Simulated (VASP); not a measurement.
Here is a VASP 6.6.1 calculation.

File INCAR:

```
SYSTEM = ZnSnN2
ALGO = Normal
EDIFF = 1E-7
EDIFFG = -0.005
ENCUT = 520
GGA = PE
IBRION = 2
ISIF = 3
ISMEAR = 0
KPAR = 4
LASPH = .True.
LCHARG = .False.
LREAL = .False.
LWAVE = .False.
NELM = 120
NSW = 60
POTIM = 0.3
PREC = Accurate
SIGMA = 0.1
```

The input KPOINTS:

```
k-points
0
Gamma
  12 12 6
  0 0 0
```

File POSCAR:

```
ZnSnN2                                  
1.0
    3.2718581110     -0.0000000000      0.0000000000
   -1.6359290555      2.8335122380     -0.0000000000
   -0.0000000000     -0.0000000000      5.4493807428
  Zn              Sn              N             
     1     1     2
Direct
     0.0000000000000000    1.0000000000000000    0.4156704700940023
     0.3333333300000021    0.6666666699999979    0.9589183992215551
     0.6666666699999979    0.3333333300000021    0.2175123445236442
     0.0000000000000000    1.0000000000000000    0.7739849461608000
```

Potentials or basis: VASP PAW PBE potentials, release 64 (Zn, Sn_d, N).

The run is started by

```bash
$ cat potpaw_PBE.64/Zn/POTCAR potpaw_PBE.64/Sn_d/POTCAR potpaw_PBE.64/N/POTCAR > POTCAR
$ mpirun -np 4 vasp_std > vasp.out
```

Q: Estimate the band gap on the k mesh.

A: 0.38 eV, indirect (least direct gap 0.61 eV).

Final structure:
```
Zn Sn N
1.0
     3.27189    0.00000    0.00000
    -1.63594    2.83354    0.00000
     0.00000    0.00000    5.44941
Zn Sn N
1 1 2
Direct
  0.00000 0.00000 0.41570
  0.33333 0.66667 0.95889
  0.66667 0.33333 0.21752
  0.00000 0.00000 0.77398
```

Caveat: spin-orbit coupling is left out, which moves the levels of the heavy elements. A k mesh can miss the band edges.

Time and hardware: the PBE cell relaxation behind this (4 atoms in its input) took 17 s on 4 MPI ranks of Intel Xeon Platinum 8559C (Emerald Rapids). The host was shared with other jobs, which can slow a run.
